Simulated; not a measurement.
ZnSe in the zincblende structure was relaxed with r2SCAN, strained in 3 ways (changes of length per length), its atoms relaxed again with r2SCAN, and run with r2SCAN in a PAW code. (Simulation; spin polarisation is off.)

Uniaxial -5.44 % along z, other directions held. Input:
```yaml
crystal:
  lattice:
    - [0.0, 2.8324206805, 2.6783369955]
    - [2.8324206805, 0.0, 2.6783369955]
    - [2.8324206805, 2.8324206805, 0.0]
  atoms:
    - { symbol: Zn, position: [0.0, 0.0, 0.0] }
    - { symbol: Se, position: [0.25, 0.25, 0.25] }
kpoints:
  mp_grid: { grid: [8, 8, 8] }
  band_path:
    path:
      - [0.0, 0.0, 0.0]
      - [-0.5, -0.5, 0.0]
      - [-0.375, -0.375, 0.25]
      - [-0.375, 0.0, 0.375]
      - [0.0, 0.0, 0.5]
      - [-0.5, -0.25, 0.25]
    npoints: 1
hamiltonian:
  xc: r2scan
scf:
  occupations: { method: fixed }
  n_extra_bands: 4
output:
  forces: true
  stress: true
  eigenvalues: true
```

Main results, then levels in eV from the Fermi energy at the points of the path (names of the unstrained zone, bands numbered from 0):
```
Crystal: 2 atoms, lattice volume = 42.974 Å³
Basis set: ecut = 500 eV, 1081 PW (Γ)
Symmetry: 8 space group operations
Space group: I-4m2 (ITA 119)
k-points: 59 of 512 (time reversal used)
Free energy (F): -8805.458818 eV
Fermi energy:    7.409050 eV
--- Forces (eV/Å), atoms counted from 1 ---
  atom   1  Zn      0.00000      0.00000      0.00000
  atom   2  Se      0.00000      0.00000      0.00000
--- Stress (GPa, compression-positive) ---
        3.498088       0.000000       0.000000
        0.000000       3.498088       0.000000
        0.000000       0.000000       5.241866
  P = ⅓ Tr σ = 4.0793 GPa (40.793 kbar)
```
```tsv
point	band_11	band_12	band_13	band_14	band_15	band_16
Γ	-0.197	-0.197	0.000	1.975	6.174	6.196
X	-4.945	-2.787	-2.787	2.899	3.359	12.208
U	-5.037	-3.529	-2.344	3.532	5.696	9.850
K	-5.234	-3.565	-2.022	3.963	6.236	9.444
L	-5.811	-1.268	-0.931	2.987	6.491	7.035
W	-5.091	-3.193	-3.084	5.549	6.005	7.368
```

With r2SCAN the gap is 1.98 eV and direct, at Γ. With the atoms held, the mean pressure is +4.08 GPa (compression positive).

Problem. Epitaxial +4.29 % in the plane normal to [111], free normal strain -2.53 % gives these blocks instead:
```yaml
crystal:
  lattice:
    - [-0.1288494105, 2.8250821172, 2.8250821172]
    - [2.8250821172, -0.1288494105, 2.8250821172]
    - [2.8250821172, 2.8250821172, -0.1288494105]
  atoms:
    - { symbol: Zn, position: [-0.0034019983, -0.0034019983, -0.0034019983] }
    - { symbol: Se, position: [0.2534019983, 0.2534019983, 0.2534019983] }
```
What comes out?

Solution.
```
Crystal: 2 atoms, lattice volume = 48.177 Å³
Basis set: ecut = 500 eV, 1217 PW (Γ)
Symmetry: 6 space group operations
Space group: R3m (ITA 160)
k-points: 65 of 512 (time reversal used)
Free energy (F): -8805.434371 eV
Fermi energy:    5.888921 eV
--- Forces (eV/Å), atoms counted from 1 ---
  atom   1  Zn    -0.00084    -0.00084    -0.00084
  atom   2  Se      0.00084      0.00084      0.00084
--- Stress (GPa, compression-positive) ---
       -3.287699       1.666530       1.666530
        1.666530      -3.287699       1.666530
        1.666530       1.666530      -3.287699
  P = ⅓ Tr σ = -3.2877 GPa (-32.877 kbar)
```
```tsv
point	band_11	band_12	band_13	band_14	band_15	band_16
Γ	-0.279	-0.279	0.000	1.400	5.914	5.914
X	-4.709	-2.411	-1.967	3.075	3.897	10.465
U	-4.613	-2.957	-2.014	3.521	6.111	8.980
K	-4.652	-3.121	-1.629	4.167	5.298	8.942
L	-5.138	-0.996	-0.785	2.912	6.705	6.966
W	-4.594	-2.789	-2.573	5.261	5.861	7.288
```
With r2SCAN the gap is 1.40 eV and direct, at Γ. With the atoms held, the mean pressure is -3.29 GPa (compression positive).

Uniaxial +5.16 % along [111], other directions held. These blocks change:
```yaml
crystal:
  lattice:
    - [0.0974352714, 2.9298559519, 2.9298559519]
    - [2.9298559519, 0.0974352714, 2.9298559519]
    - [2.9298559519, 2.9298559519, 0.0974352714]
  atoms:
    - { symbol: Zn, position: [0.0019926564, 0.0019926564, 0.0019926564] }
    - { symbol: Se, position: [0.2480073436, 0.2480073436, 0.2480073436] }
```

```
Crystal: 2 atoms, lattice volume = 47.792 Å³
Basis set: ecut = 500 eV, 1231 PW (Γ)
Symmetry: 6 space group operations
Space group: R3m (ITA 160)
k-points: 65 of 512 (time reversal used)
Free energy (F): -8805.456278 eV
Fermi energy:    5.907085 eV
--- Forces (eV/Å), atoms counted from 1 ---
  atom   1  Zn      0.00242      0.00242      0.00242
  atom   2  Se    -0.00241    -0.00241    -0.00241
--- Stress (GPa, compression-positive) ---
       -2.876344      -1.353109      -1.353109
       -1.353109      -2.876344      -1.353109
       -1.353109      -1.353109      -2.876344
  P = ⅓ Tr σ = -2.8763 GPa (-28.763 kbar)
```
```tsv
point	band_11	band_12	band_13	band_14	band_15	band_16
Γ	-0.288	0.000	0.000	1.528	5.903	6.454
X	-4.664	-2.298	-1.984	3.233	3.893	10.743
U	-4.604	-3.053	-1.630	4.152	5.528	9.226
K	-4.583	-2.943	-1.905	3.699	6.121	9.100
L	-5.051	-1.045	-0.875	2.737	6.604	6.821
W	-4.555	-2.726	-2.547	5.483	5.921	7.383
```

r2SCAN gives a direct gap of 1.53 eV at Γ. With the atoms held, the mean pressure is -2.88 GPa (compression positive).

The runs are scalar-relativistic, without spin-orbit coupling.

Time and hardware: 3 timed runs behind this (r2SCAN single point; inputs of 2 atoms) took 3.8 to 4.9 s of wall time each, on 4 threads (processor not recorded). The program was a development build.
